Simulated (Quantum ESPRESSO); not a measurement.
This Quantum ESPRESSO 7.5 run on SmS needs a look.

pw.in

```
&CONTROL
  calculation = 'scf'
  prefix = 'pwscf'
  outdir = './tmp'
  pseudo_dir = './pseudo'
  tprnfor = .true.
  disk_io = 'nowf'
/
&SYSTEM
  ibrav = 0
  nat = 2
  ntyp = 2
  ecutwfc = 55
  ecutrho = 440
  nbnd = 21
  occupations = 'smearing'
  smearing = 'gaussian'
  degauss = 0.00367493
  nosym = .true.
  input_dft = 'hse06'
/
&ELECTRONS
  conv_thr = 8d-08
  electron_maxstep = 50
  mixing_beta = 0.3
  mixing_ndim = 12
/
ATOMIC_SPECIES
Sm   150.3600 Sm.paw.z_16.atompaw.wentzcovitch.v1.2.upf
S     32.0600 s_pbe_v1.4.uspp.F.UPF
CELL_PARAMETERS angstrom
   1.5436526100    0.8912282500    4.9252217600
  -1.5436526100    0.8912282500    4.9252217600
   0.0000000000   -1.7824565100    4.9252217600
ATOMIC_POSITIONS crystal
Sm     0.5000000000    0.5000000000    0.5000000000
S      0.0000000000    0.0000000000    0.0000000000
K_POINTS automatic
5 5 5 0 0 0
HUBBARD {ortho-atomic}
U Sm-4f 2.0
```

Potentials or basis: SSSP 1.3 efficiency PBE.

The run is started by

```console
$ OMP_NUM_THREADS=1 pw.x -in pw.in > pw.out
```

pw.out:

```text
This program is part of the open-source Quantum ESPRESSO suite
     for quantum simulation of materials; please cite
         "P. Giannozzi et al., J. Phys.:Condens. Matter 21 395502 (2009);
         "P. Giannozzi et al., J. Phys.:Condens. Matter 29 465901 (2017);
         "P. Giannozzi et al., J. Chem. Phys. 152 154105 (2020);
     in publications or presentations arising from this work. More details at

     file Sm.paw.z_16.atompaw.wentzcovitch.v1.2.upf: wavefunction(s)  6S 0P 5D 0D 4F 0F renormalized

     IMPORTANT: XC functional enforced from input :
     Exchange-correlation= HSE06
                           (   0   0  12   0   0   0   0)
     EXX-fraction              =        0.25
     Any further DFT definition will be discarded
     Please, verify this is what you really want

     Message from routine setup :
     BEWARE: nonlinear core correction is not consistent with hybrid XC

     EXX: q-point mesh:     5    5    5
[... 191 lines left out ...]
     Atomic wfc used for Hubbard projectors are orthogonalized

     Starting wfcs are   36 randomized atomic wfcs

     Self-consistent Calculation

     iteration #  1     ecut=    55.00 Ry     beta= 0.30
     Davidson diagonalization with overlap
     ethr =  1.00E-02,  avg # of iterations =  9.3

     =================== HUBBARD OCCUPATIONS ===================
     ------------------------ ATOM    1 ------------------------
     Tr[ns(  1)] =   0.25292
     eigenvalues:
       0.015  0.015  0.017  0.017  0.017  0.021  0.024
     eigenvectors (columns):
      -0.007  0.004 -0.110  0.189 -0.975  0.015  0.039
       0.978  0.152  0.109 -0.086 -0.036 -0.007 -0.000
       0.151 -0.983  0.071  0.072  0.001  0.008  0.000
      -0.011 -0.100 -0.478 -0.865 -0.114 -0.006 -0.003
       0.143 -0.007 -0.862  0.450  0.184  0.003  0.001
       0.006  0.008  0.002 -0.011  0.013  1.000 -0.002
       0.000 -0.000  0.003 -0.011  0.038  0.002  0.999
     occupation matrix ns (before diag.):
       0.017  0.000  0.000  0.000 -0.000  0.000  0.000
       0.000  0.015  0.000  0.000 -0.000 -0.000 -0.000
       0.000  0.000  0.015 -0.000 -0.000  0.000  0.000
       0.000  0.000 -0.000  0.017 -0.000 -0.000 -0.000
      -0.000 -0.000 -0.000 -0.000  0.017  0.000  0.000
       0.000 -0.000  0.000 -0.000  0.000  0.021 -0.000
       0.000 -0.000  0.000 -0.000  0.000 -0.000  0.024

     Number of occupied Hubbard levels =    0.2529

     total energy              =    -169.73389272 Ry
     estimated scf accuracy    <      18.41194657 Ry

     iteration #  2     ecut=    55.00 Ry     beta= 0.30
     Davidson diagonalization with overlap
     ethr =  1.00E-02,  avg # of iterations =  3.4
[... 144 lines left out ...]
     iteration # 23     ecut=    55.00 Ry     beta= 0.30
     Davidson diagonalization with overlap
     ethr =  7.13E-05,  avg # of iterations =  1.2
```

Problem. How did it end, and where is the flaw?

Solution. The run was cut off at its time limit. The input holds a flaw that was put in on purpose: unknown functional name (input_dft = hse06).

Cost: the PBE+U single point behind this (2 atoms in its input) was stopped at its time limit after 3.3 min of wall time on one thread of Arm Neoverse V2. The host was shared, so the time is rough.
